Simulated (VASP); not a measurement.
The system is HCl (a cell with a defect).

```
H Cl
1.0
    -2.69186    2.68920    5.38211
     2.68686   -2.68888    5.37944
     2.68949    2.68917   -0.00117
H Cl
4 4
Direct
  0.96581 0.99771 0.05604
  0.03975 0.46012 0.49327
  0.46078 0.01448 0.46978
  0.24307 0.18231 0.95979
  0.48018 0.52836 0.06749
  0.23720 0.68159 0.39987
  0.78093 0.25809 0.48412
  0.73896 0.78169 0.88466
```

The cell was built by a generator and needn't be a form met in nature.

Base run:

- Program: VASP 6.6.1
- Functional: PBE
- Potentials or basis: VASP PAW PBE potentials, release 64 (H, Cl)
- Cutoff: 520 eV
- k mesh: 3 × 3 × 5
- Occupations: gaussian, width 0.02 eV
- Spin: no spin polarisation

Its results: band gap on the k mesh 0.30 eV, indirect (least direct gap 0.33 eV); pressure -3.8 GPa; largest force 2.376 eV/Å.

The run is repeated on the same cell with these changes: occupations from gaussian, width 0.02 eV to fermi-dirac, width 0.3 eV; further incar settings from ALGO = Fast; EDIFF = 1e-07; NBANDS = 26 to ALGO = Normal; EDIFF = 1e-06; NBANDS = 26. What comes out?

Band gap on the k mesh 0.35 eV, direct; pressure -3.0 GPa; largest force 1.922 eV/Å.

A k mesh can miss the band edges.

Not every run made on this cell is shown here.

Timing: of two timed runs behind this (PBE single point; inputs of 8 atoms), the shorter needed 75 s of wall time and the longer 84 s, on one MPI rank of Intel Xeon Platinum 8375C (Ice Lake). Launch command: `mpirun -np 1 vasp_std > vasp.out`. The hosts were shared with other jobs, which can slow a run.
